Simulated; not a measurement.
input.yaml

```yaml
crystal:
  lattice:
    - [-3.321960142, 3.3211734531, 1.2776004005]
    - [3.3211734531, -3.321960142, 1.2776004005]
    - [1.8551443598, 1.8551443598, -1.2790412227]
  atoms:
    - { symbol: V, position: [5.475e-07, 0.9999994525, 1.0] }
    - { symbol: V, position: [0.7499994525, 0.2500005475, 0.5] }
hamiltonian:
  xc: blyp
  pseudopotentials:
    kind: paw
    paw:
      V: "pseudopotentials/V.paw"
basis:
  ecutwfc: 420
  fft_grid_basis: typed
kpoints:
  mp_grid: { grid: [16, 16, 14], shift: [0, 0, 0] }
magnetization:
  spin_polarized: false
scf:
  occupations: { method: fermi_dirac, width: 0.1 }
  lower_state_search: "off"
output:
  stress: true
```

Output

```
Engine: dft, x86_64-unknown-linux-gnu
Pseudopotentials: kind: paw
Pseudopotential: V, paw, valence charge 13, recommended cutoff 420 eV (normal) 
Functional definition: BLYP
  parameter beta = 0.0042
  parameter a = 0.04918
  parameter b = 0.132
  parameter c = 0.2533
  parameter d = 0.349
  exchange = b88_x(beta = beta)
  correlation = lyp_c(a = a, b = b, c = c, d = d)
Crystal: 2 atoms, lattice volume = 31.484 Å³
Basis set: ecut = 420 eV, 607 PW (Γ), exchange–correlation on 72×72×40 points (8 copies of the dense FFT grid, shifted against one another)
Bands: 17, of which v1, the nominal top of the filled ones, is band 13 counted from 1 (12 counted from 0)
Symmetry: 4 space group operations
Space group: C2/c (ITA 15), of the structure as read, at distance tolerance 3.2e-5 Å
k-points: 962 of 3584
Non-local potential: V, projectors of the file, l = 0: 3, l = 1: 2, l = 2: 3, l = 3: 1
PAW form: soft (Blöchl's): semilocal exchange-correlation on the pseudo side does not see the compensation charge
PAW frozen core: V, regenerated for the run's functional, and the local potential with it (the file was generated under x = pbe(κ = 0.804, μ = 0.2195149727645171), c = pbe(β = 0.06672455060314922))
PAW one-centre angular grid: V, 590 points (default); XC on 64 Gauss nodes
Initial density: superposition of atomic densities (neutral atoms: chi_scale 0, normalization atom), corrected by the library's trained network
Initial wavefunctions: pseudopotential atomic-orbital guess
Functional: x = b88, c = lyp
SCF iter   1: F=—  HF=-5837.587156 eV  |F-HF|=—  |Δ(HF+E_count)|=         —  Δρ=2.11e-2  dr2=1.34e-1  ethr=1.77e-3  ⟨swp⟩=3.6  Hψ=60890  notcnv=0
SCF iter   2: F=—  HF=-5837.559216 eV  |F-HF|=—  |Δ(HF+E_count)|=   2.79e-2  Δρ=8.44e-3  dr2=2.39e-2  ethr=5.17e-4  ⟨swp⟩=2.0  Hψ=26822  notcnv=0
SCF iter   3: F=—  HF=-5837.554493 eV  |F-HF|=—  |Δ(HF+E_count)|=   4.72e-3  Δρ=1.31e-3  dr2=4.16e-4  ethr=9.18e-5  ⟨swp⟩=2.0  Hψ=21113  notcnv=0
SCF iter   4: F=—  HF=-5837.554617 eV  |F-HF|=—  |Δ(HF+E_count)|=   1.24e-4  Δρ=2.72e-4  dr2=1.38e-5  ethr=1.60e-6  ⟨swp⟩=2.7  Hψ=27760  notcnv=0
SCF iter   5: F=—  HF=-5837.554618 eV  |F-HF|=—  |Δ(HF+E_count)|=   9.65e-7  Δρ=1.01e-4  dr2=2.48e-6  ethr=5.30e-8  ⟨swp⟩=2.3  Hψ=25674  notcnv=0
SCF iter   6: F=—  HF=-5837.554618 eV  |F-HF|=—  |Δ(HF+E_count)|=   5.81e-7  Δρ=2.58e-5  dr2=7.68e-7  ethr=9.54e-9  ⟨swp⟩=2.2  Hψ=25186  notcnv=0
SCF iter   7: F=-5837.554617 eV  HF=-5837.554617 eV  |F-HF|=2.22e-9  |Δ(HF+E_count)|=   1.90e-7  Δρ=6.90e-6  dr2=1.27e-8  ethr=3.85e-10  ⟨swp⟩=2.0  Hψ=54416  notcnv=0
SCF 1 converged in 7 iterations: F = -5837.554617 eV  dr2 = 1.27e-8
SCF converged after 7 iterations
Free energy (F): -5837.554617 eV
Harris-Foulkes:  -5837.554617 eV  (|F-HF|=2.22e-9)
Internal energy: -5837.446495 eV  (E = F + TS)
E sigma→0 (E₀):  -5837.500556 eV
Entropy (-TS):   -0.108123 eV (-54.061 meV/atom)
Fermi energy:    14.327997 eV
--- Per-component energies (eV) ---
  E_band       = -349.559428
  E_kinetic    = 666.646302
  E_local      = -2027.116500  (includes V_loc(G=0)·N_el)
  E_nonlocal   = -90.166507
  E_hartree    = 908.378016
  E_xc         = -254.511433
  E_vxc        = -321.751104  (∫ρ·V_xc dr)
  E_paw        = -2242.573098  (= ΣΔE_a)
  E_vpaw       = -393.921724  (= ΣTr[D̂ρ^β])
  E_aug_tail   = 0.000531  (compensation charges beyond the density's cutoff)
  E_ewald      = -2798.135571
  E_core_change = 0.031765  (= ΣΔE_core)
  E_smearing   = -0.108123  (= −TS)
  E_closure    = 0.000000  (closes the sum)
  Σ components = -5837.554617   (vs F -5837.554617, Δ=0.00e0)
--- Stress (GPa, compression-positive) ---
      -14.649811      -0.370821       0.015843
       -0.370821     -14.649811       0.015843
        0.015842       0.015842     -14.734320
  P = ⅓ Tr σ = -14.6780 GPa (-146.780 kbar)
```

Command:

```sh
dft run input.yaml --threads 2 --pin off --max-ram 5120MiB --backend cpu --events-out ev --progress --plain --runs-dir out
```

On 2 threads of Intel(R) Xeon(R) Platinum 8375C CPU @ 2.90GHz (Ice Lake) (shared host) this took about 13 s of wall time and 26 s of CPU time.
